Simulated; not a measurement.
The calculation used DFT PBE, scalar-relativistic, plane waves, PAW. Settings: cutoff 420 eV, Γ-centred meshes spaced at most about 0.3 Å⁻¹, and about 0.25 Å⁻¹ or finer for metals (2π included), Gaussian smearing. No spin polarisation.

Temperature and zero-point effects are left out.

Compare these two cells of Sb₃As, each relaxed at this level.

A.

```
CELL_PARAMETERS angstrom
4.02735 0.00000 0.00000
-2.01368 3.48779 0.00000
0.00000 0.00000 7.88087
ATOMIC_POSITIONS crystal
Sb 0.33333 0.66667 0.73582
Sb 0.00000 0.00000 0.00000
Sb 0.33333 0.66667 0.26418
As 0.00000 0.00000 0.50000
```

B.

```
CELL_PARAMETERS angstrom
4.99978 0.00000 0.00000
-2.49989 4.32993 0.00000
0.00000 0.00000 10.09529
ATOMIC_POSITIONS crystal
Sb 0.00000 0.00000 0.25000
Sb 0.00000 0.00000 0.75000
Sb 0.33333 0.66667 0.54771
Sb 0.66667 0.33333 0.04771
Sb 0.33333 0.66667 0.95229
Sb 0.66667 0.33333 0.45229
As 0.33333 0.66667 0.25000
As 0.66667 0.33333 0.75000
```

Problem. Which is lower in energy, and by how much?

Solution. A is lower, by 104 meV/atom. A has space group P-6m2 (No. 187), 27.7 Å³/atom and no gap on its mesh; B has space group P6_3/mmc (No. 194), 27.3 Å³/atom and no gap. Counting Sb atoms around As (those within 1.25 times the shortest such distance or 1.15 times the sum of covalent radii; a plus sign parts nearer from farther groups), A has As 6 and B has As 5+6. B holds Sb–Sb nets (shortest 3.04 Å); in A the shortest Sb–Sb distance is 3.12 Å, near bonding range too. Even the lower one lies +0.19 eV/atom against the reference forms of the elements (uncorrected), so neither is stable at this level. Both come from invented guesses.

These runs have no spin–orbit coupling, which can matter for Sb. Cells relaxed within their symmetry can be saddle points.
